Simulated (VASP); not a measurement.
# Te2Mo in VASP: further runs

The runs below take Te2Mo through single point, with PBE+D3(BJ).

Everything below comes from runs of VASP 6.6.1. Logs are shortened: lines on timing, memory, paths and dates and some standing lists are left out, and cuts for length are marked.

## 1. The slab as given

The cell holds a slab with vacuum, 3 atoms: a = 3.504 Å, b = 3.504 Å, c = 32.000 Å, α = 90.00°, β = 90.00°, γ = 120.00°.

The cell was built by a generator and needn't be a form met in nature.

## 2. Single point, PBE+D3(BJ)

File INCAR:

```
SYSTEM = Te2Mo
PREC = Accurate
ENCUT = 520
EDIFF = 1E-7
ISMEAR = 0
SIGMA = 0.02
LREAL = .False.
LASPH = .True.
NELM = 100
ALGO = Normal
ISIF = 2
LWAVE = .False.
LCHARG = .True.
LDIPOL = .True.
IDIPOL = 3
DIPOL = 0.5 0.5 0.500
GGA = PE
IVDW = 12
LELF = .True.
LVHAR = .True.
LVACPOTAV = .True.
NBANDS = 20
```

File KPOINTS:

```
regular mesh
0
Gamma
  9 9 1
  0 0 0
```

File POSCAR:

```
Te2Mo
1.0
    3.5043822732      0.0000000000      0.0000000000
   -1.7521911366      3.0348840732      0.0000000000
    0.0000000000      0.0000000000     32.0000000000
Mo Te
1 2
Direct
    0.0000000000      0.0000000000      0.5000000000
    0.3333333333      0.6666666667      0.5567732393
    0.3333333333      0.6666666667      0.4432267607
```

Potentials or basis: VASP PAW PBE potentials, release 64 (Mo_sv, Te).

On the command line:

```bash
$ cat potpaw_PBE.64/Mo_sv/POTCAR potpaw_PBE.64/Te/POTCAR > POTCAR
$ mpirun -np 1 vasp_std > vasp.out
```

OUTCAR:

```text
SYSTEM = Te2Mo
   PREC = Accurate
   ENCUT = 520
   EDIFF = 1E-7
   ISMEAR = 0
   LREAL = .False.
   LASPH = .True.
   NELM = 100
   ISIF = 2
   GGA = PE
   IVDW = 12
 IVDW          = 12

 ion  position               nearest neighbor table
   1  0.000  0.000  0.500-   2 2.72   3 2.72   2 2.72   3 2.72   2 2.72   3 2.72
   2  0.333  0.667  0.557-   1 2.72   1 2.72   1 2.72   3 3.63
   3  0.333  0.667  0.443-   1 2.72   1 2.72   1 2.72   2 3.63

  LATTYP: Found a hexagonal cell.
 ALAT       =     3.5043822732
 C/A-ratio  =     9.1314238874

  Lattice vectors:

 A1 = (   3.5043822732,   0.0000000000,   0.0000000000)
 A2 = (  -1.7521911366,   3.0348840732,   0.0000000000)
 A3 = (   0.0000000000,   0.0000000000,  32.0000000000)

Analysis of symmetry for initial positions (statically):
=====================================================================
 Subroutine PRICEL returns:
 Original cell was already a primitive cell.

 Routine SETGRP: Setting up the symmetry group for a
 hexagonal supercell.

 Subroutine GETGRP returns: Found 12 space group operations
 (whereof 12 operations were pure point group operations)
 out of a pool of 24 trial point group operations.

The static configuration has the point symmetry D_3h.

Analysis of symmetry for dynamics (positions and initial velocities):
=====================================================================
 Subroutine PRICEL returns:
 Original cell was already a primitive cell.

 Routine SETGRP: Setting up the symmetry group for a
 hexagonal supercell.

 Subroutine GETGRP returns: Found 12 space group operations
 (whereof 12 operations were pure point group operations)
 out of a pool of 24 trial point group operations.

The dynamic configuration has the point symmetry D_3h.

 Subroutine INISYM returns: Found 12 space group operations
 (whereof 12 operations are pure point group operations),
 and found     1 'primitive' translations

----------------------------------------------------------------------------------------

                                     Primitive cell

  volume of cell :     340.3326

  direct lattice vectors                    reciprocal lattice vectors
     3.504382273  0.000000000  0.000000000     0.285356996  0.164750939  0.000000000
    -1.752191137  3.034884073  0.000000000     0.000000000  0.329501877  0.000000000
     0.000000000  0.000000000 32.000000000     0.000000000  0.000000000  0.031250000

  length of vectors
     3.504382273  3.504382273 32.000000000     0.329501877  0.329501877  0.031250000

  position of ions in fractional coordinates (direct lattice)
     0.000000000  0.000000000  0.500000000
     0.333333333  0.666666667  0.556773239
     0.333333333  0.666666667  0.443226761

  ion indices of the primitive-cell ions
   primitive index   ion index
                 1           1
                 2           2
                 3           3

----------------------------------------------------------------------------------------

 KPOINTS: regular mesh

Automatic generation of k-mesh.
 Grid dimensions read from file:
 generate k-points for:    9    9    1

 Generating k-lattice:

  Cartesian coordinates                     Fractional coordinates (reciprocal lattice)
     0.031706333  0.018305660  0.000000000     0.111111111  0.000000000  0.000000000
     0.000000000  0.036611320  0.000000000     0.000000000  0.111111111  0.000000000
     0.000000000  0.000000000  0.031250000     0.000000000  0.000000000  1.000000000

  Length of vectors
     0.036611320  0.036611320  0.031250000

  Shift w.r.t. Gamma in fractional coordinates (k-lattice)
     0.000000000  0.000000000  0.000000000

 Subroutine IBZKPT returns following result:
 ===========================================

 Found     12 irreducible k-points:

 Following reciprocal coordinates:
            Coordinates               Weight
  0.000000  0.000000  0.000000      1.000000
  0.111111  0.000000  0.000000      6.000000
  0.222222  0.000000  0.000000      6.000000
  0.333333  0.000000  0.000000      6.000000
  0.444444  0.000000  0.000000      6.000000
  0.111111  0.111111  0.000000      6.000000
  0.222222  0.111111  0.000000     12.000000
  0.333333  0.111111  0.000000     12.000000
  0.444444  0.111111  0.000000      6.000000
  0.222222  0.222222  0.000000      6.000000
  0.333333  0.222222  0.000000     12.000000
  0.333333  0.333333  0.000000      2.000000
   k-points           NKPTS =     12   k-points in BZ     NKDIM =     12   number of bands    NBANDS=     20
   number of dos      NEDOS =    301   number of ions     NIONS =      3
   total plane-waves  NPLWV = 188160
   dimension x,y,z NGX =    28 NGY =   28 NGZ =  240
   dimension x,y,z NGXF=    56 NGYF=   56 NGZF=  480
   ions per type =               1   2
   NGX,Y,Z   is equivalent  to a cutoff of  13.28, 13.28, 12.47 a.u.
   NGXF,Y,Z  is equivalent  to a cutoff of  26.57, 26.57, 24.94 a.u.
 SYSTEM =  Te2Mo
   PREC   = accura    normal or accurate (medium, high low for compatibility)
   ISTART =      0    job   : 0-new  1-cont  2-samecut
   ICHARG =      2    charge: 1-file 2-atom 10-const
   ISPIN  =      1    spin polarized calculation?
   LNONCOLLINEAR =      F non collinear calculations
   LSORBIT =      F    spin-orbit coupling
   LASPH  =      T    aspherical Exc in radial PAW
   ENCUT  =  520.0 eV  38.22 Ry    6.18 a.u.   6.52  6.52 59.50*2*pi/ulx,y,z
   NELM   =    100;   NELMIN=  2; NELMDL= -5     # of ELM steps
   EDIFF  = 0.1E-06   stopping-criterion for ELM
   LREAL  =      F    real-space projection
   EDIFFG = 0.1E-05   stopping-criterion for IOM
   NSW    =      0    number of steps for IOM
   IBRION =     -1    ionic relax: 0-MD 1-quasi-New 2-CG
   NFREE  =      0    steps in history (QN), initial steepest desc. (CG)
   ISIF   =      2    stress and relaxation
   ISYM   =      2    0-nonsym 1-usesym 2-fastsym
   POTIM  = 0.5000    time-step for ionic-motion
   TEBEG  =    0.0;   TEEND  =   0.0 temperature during run
   PSTRESS=    0.0 pullay stress
   NELECT =      26.0000    total number of electrons
   NUPDOWN=      -1.0000    fix difference up-down
   EMIN   =  10.00;   EMAX   =-10.00  energy-range for DOS
   EFERMI =   0.00;   METHOD = LEGACY
   ISMEAR =     0;   SIGMA  =   0.02  broadening in eV -4-tet -1-fermi 0-gaus
   EFERMI_NEDOS =   21; number of points for ismear=-14 and -15
   IALGO  =     38    algorithm
   IMIX   =      4    mixing-type and parameters
     AMIX     =   0.40;   BMIX     =  1.00
     AMIX_MAG =   1.60;   BMIX_MAG =  1.00
  volume/ion in A,a.u.               =     113.44       765.56
  Fermi-wavevector in a.u.,A,eV,Ry     =   0.694648  1.312694  6.565298  0.482536
  Thomas-Fermi vector in A             =   1.777200
   LORBIT       =      0    0 simple, 1 ext, 2 COOP (PROOUT), +10 PAW based schemes
   GGA     = PE    functional components
   LHFCALC =     F    Hartree Fock is set to
   AEXX    =    0.0000 exact exchange contribution
   IVDW    =    12    specifies the selected vdW correction
   LEPSILON=     F    determine dielectric tensor
   LRPA    =     F    only Hartree local field effects (RPA)
 non-spin polarized calculation
 Gauss-broadening in eV      SIGMA  =   0.02
  energy-cutoff  :      520.00
  volume of cell :      340.33
 maximum number of plane-waves:      9245
 NGX is ok and might be reduce to    28
   NGX = 13   NGY = 13   NGZ =119

 dipolmoment           0.000000      0.000000      0.000000 electrons x Angstroem

 number of electron      26.0000000 magnetization

 dipolmoment           0.000000      0.000000     -0.000000 electrons x Angstroem

 Free energy of the ion-electron system (eV)
  ---------------------------------------------------
  ext. energy  EPLUGINS =         0.00000000
  ---------------------------------------------------
  free energy    TOTEN  =       -18.00872289 eV

  energy without entropy =      -18.00872289  energy(sigma->0) =      -18.00872289

 E-fermi :  -1.9069     XC(G=0):  -2.6650

 val. band max:       -2.0109038534   @ k =   0.3333   0.3333   0.0000
 cond. band min:      -0.8234262140   @ k =   0.3333   0.3333   0.0000
 fundamental gap:      1.1874776394
 Fermi energy:        -1.9069321620

 k-point     1 :       0.0000    0.0000    0.0000
  band No.  band energies     occupation
      1     -62.6652      2.00000
      2     -36.8412      2.00000
      3     -36.6982      2.00000
      4     -36.6982      2.00000
      5     -14.7127      2.00000
      6     -13.7825      2.00000
[... 12 lines left out ...]
     19       2.3999      0.00000
     20       2.8739      0.00000

 k-point     2 :       0.1111    0.0000    0.0000
  band No.  band energies     occupation
      1     -62.6640      2.00000
      2     -36.8378      2.00000
      3     -36.7141      2.00000
      4     -36.7019      2.00000
      5     -14.5375      2.00000
      6     -13.6592      2.00000
[... 12 lines left out ...]
     19       2.6110      0.00000
     20       3.0791      0.00000

 k-point     3 :       0.2222    0.0000    0.0000
  band No.  band energies     occupation
      1     -62.6610      2.00000
      2     -36.8290      2.00000
      3     -36.7541      2.00000
      4     -36.7112      2.00000
      5     -14.0414      2.00000
      6     -13.3118      2.00000
[... 12 lines left out ...]
     19       3.2101      0.00000
     20       3.6758      0.00000

 k-point     4 :       0.3333    0.0000    0.0000
  band No.  band energies     occupation
      1     -62.6575      2.00000
      2     -36.8189      2.00000
      3     -36.7992      2.00000
      4     -36.7218      2.00000
      5     -13.3378      2.00000
      6     -12.8291      2.00000
[... 12 lines left out ...]
     19       3.8284      0.00000
     20       3.9830      0.00000

 k-point     5 :       0.4444    0.0000    0.0000
  band No.  band energies     occupation
      1     -62.6552      2.00000
      2     -36.8285      2.00000
      3     -36.8124      2.00000
      4     -36.7288      2.00000
      5     -12.7270      2.00000
      6     -12.4309      2.00000
[... 12 lines left out ...]
     19       3.9274      0.00000
     20       4.4162      0.00000

 k-point     6 :       0.1111    0.1111    0.0000
  band No.  band energies     occupation
      1     -62.6619      2.00000
      2     -36.8316      2.00000
      3     -36.7406      2.00000
      4     -36.7098      2.00000
      5     -14.2012      2.00000
      6     -13.4232      2.00000
[... 12 lines left out ...]
     19       3.0244      0.00000
     20       3.4804      0.00000

 k-point     7 :       0.2222    0.1111    0.0000
  band No.  band energies     occupation
      1     -62.6586      2.00000
      2     -36.8222      2.00000
      3     -36.7799      2.00000
      4     -36.7230      2.00000
      5     -13.5947      2.00000
      6     -13.0016      2.00000
[... 12 lines left out ...]
     19       3.7824      0.00000
     20       4.2763      0.00000

 k-point     8 :       0.3333    0.1111    0.0000
  band No.  band energies     occupation
      1     -62.6558      2.00000
      2     -36.8141      2.00000
      3     -36.8139      2.00000
      4     -36.7348      2.00000
      5     -12.9061      2.00000
      6     -12.5381      2.00000
[... 12 lines left out ...]
     19       4.3752      0.00000
     20       4.4968      0.00000

 k-point     9 :       0.4444    0.1111    0.0000
  band No.  band energies     occupation
      1     -62.6546      2.00000
      2     -36.8275      2.00000
      3     -36.8106      2.00000
      4     -36.7395      2.00000
      5     -12.5604      2.00000
      6     -12.3165      2.00000
[... 12 lines left out ...]
     19       4.6979      0.00000
     20       5.1456      0.00000

 k-point    10 :       0.2222    0.2222    0.0000
  band No.  band energies     occupation
      1     -62.6560      2.00000
      2     -36.8145      2.00000
      3     -36.8020      2.00000
      4     -36.7437      2.00000
      5     -12.9820      2.00000
      6     -12.5816      2.00000
[... 12 lines left out ...]
     19       4.3486      0.00000
     20       4.5611      0.00000

 k-point    11 :       0.3333    0.2222    0.0000
  band No.  band energies     occupation
      1     -62.6542      2.00000
      2     -36.8127      2.00000
      3     -36.8095      2.00000
      4     -36.7608      2.00000
      5     -12.4825      2.00000
      6     -12.2479      2.00000
[... 12 lines left out ...]
     19       4.3342      0.00000
     20       4.9710      0.00000

 k-point    12 :       0.3333    0.3333    0.0000
  band No.  band energies     occupation
      1     -62.6536      2.00000
      2     -36.8078      2.00000
      3     -36.8000      2.00000
      4     -36.7832      2.00000
      5     -12.3031      2.00000
      6     -12.1219      2.00000
[... 12 lines left out ...]
     19       3.1245      0.00000
     20       5.2844      0.00000

------------------------ aborting loop because EDIFF is reached ----------------------------------------

 Edisp (eV)   -1.20164

 E8    (eV) :    -0.5849

  FORCE on cell =-STRESS in cart. coord.  units (eV):
  Direction    XX          YY          ZZ          XY          YZ          ZX
  --------------------------------------------------------------------------------------
  -------------------------------------------------------------------------------------
  Total      -0.01202    -0.01202     0.03731     0.00000     0.00000     0.00000
  in kB      -0.05661    -0.05661     0.17565     0.00000     0.00000     0.00000
  external pressure =        0.02 kB  Pullay stress =        0.00 kB

 VOLUME and BASIS-vectors are now :
 -----------------------------------------------------------------------------
  energy-cutoff  :      520.00
  volume of cell :      340.33
      direct lattice vectors                 reciprocal lattice vectors
     3.504382273  0.000000000  0.000000000     0.285356996  0.164750939  0.000000000
    -1.752191137  3.034884073  0.000000000     0.000000000  0.329501877  0.000000000
     0.000000000  0.000000000 32.000000000     0.000000000  0.000000000  0.031250000

 POSITION                                       TOTAL-FORCE (eV/Angst)
 -----------------------------------------------------------------------------------
      0.00000      0.00000     16.00000        -0.000000      0.000000      0.000000
     -0.00000      2.02326     17.81674         0.000000      0.000000      0.013506
     -0.00000      2.02326     14.18326         0.000000      0.000000     -0.013506
 -----------------------------------------------------------------------------------
    total drift:                                0.000000     -0.000000     -0.000000

  FREE ENERGIE OF THE ION-ELECTRON SYSTEM (eV)
  ---------------------------------------------------
  free  energy   TOTEN  =       -19.2103597276 eV

  energy  without entropy=      -19.2103597276  energy(sigma->0) =      -19.21035973

 vacuum level on the upper side and lower side of the slab         2.828         2.828
```

It took 3.4 min on 1 thread of Intel Xeon Platinum 8259CL at 2.50GHz (Skylake/Cascade Lake), shared host; peak memory 0.48 GiB.

What came out:

| Property | Result |
| --- | --- |
| Free energy | -19.2104 eV |
| Largest force | 0.014 eV/Å |
| Band gap on the k mesh | 1.19 eV, direct |
| Dispersion energy per atom | -0.401 eV |
| Ionisation potential of the upper face | 4.84 eV |

Forces on the atoms (eV/Å):
```
Mo   0.000  0.000  0.000
Te   0.000  0.000  0.014
Te   0.000  0.000 -0.014
```

Levels at points of the mesh, in eV from the valence-band top:
```tsv
k point	band 9	band 10	band 11	band 12	band 13	band 14	band 15	band 16	band 17	band 18
(0.00, 0.00, 0.00)	-1.60	-1.60	-0.82	-0.82	-0.58	3.20	3.20	3.48	3.48	4.16
```

Caveat: spin-orbit coupling is left out, which moves the levels of the heavy elements.

[end of part 1 of 2]
